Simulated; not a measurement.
## AlB5N6: balancing the decomposition

Level of theory: DFT PBE, scalar-relativistic, plane waves, PAW. Settings: cutoff 420 eV, Γ-centred meshes spaced at most about 0.3 Å⁻¹ (2π included), Gaussian smearing. No spin polarisation.

Energies over the elements count from the elements' standard structures at the same level (N₂ as a molecule), with no fitted energy shifts.

All energies are static (0 K, no zero-point motion). Weakly bound directions are ill-defined at this level, which has no dispersion term (AlB5N6 P-6m2, BN P6_3/mmc).

A trial structure of AlB5N6 (reached from: B/Al ordered on a cell of BN; relaxed: space group P-6m2 (No. 187), a = 2.648 Å, c = 27.052 Å) has a formation energy of -0.718 eV/atom. At its composition the lowest mixture among the elements and 6 reference phases computed alike (others may be missing) consists of these:

| phase | source | ΔE_f (eV/atom) |
| --- | --- | --- |
| AlN (P6_3mc) | COD | -1.368 |
| BN (P6_3/mmc) | Materials Project | -1.252 |

**Question.** Write the balanced decomposition and find its energy per atom, per formula unit and per mole of formula units.

**Answer.** Balancing Al, B and N gives AlB5N6 → AlN + 5 BN. The left side holds 12 atoms, and the products take 2/12 (AlN) and 10/12 (BN) of them. The mixture therefore lies at 2/12 × (-1.368) + 10/12 × (-1.252) = -1.271 eV/atom. The reaction energy is -1.271 − (-0.718) = -0.553 eV/atom. Times 12 atoms that is -6.636 eV per AlB5N6, and times 96.485 it is -640 kJ per mole of AlB5N6. Decomposition is downhill, so the trial structure is unstable against this mixture.
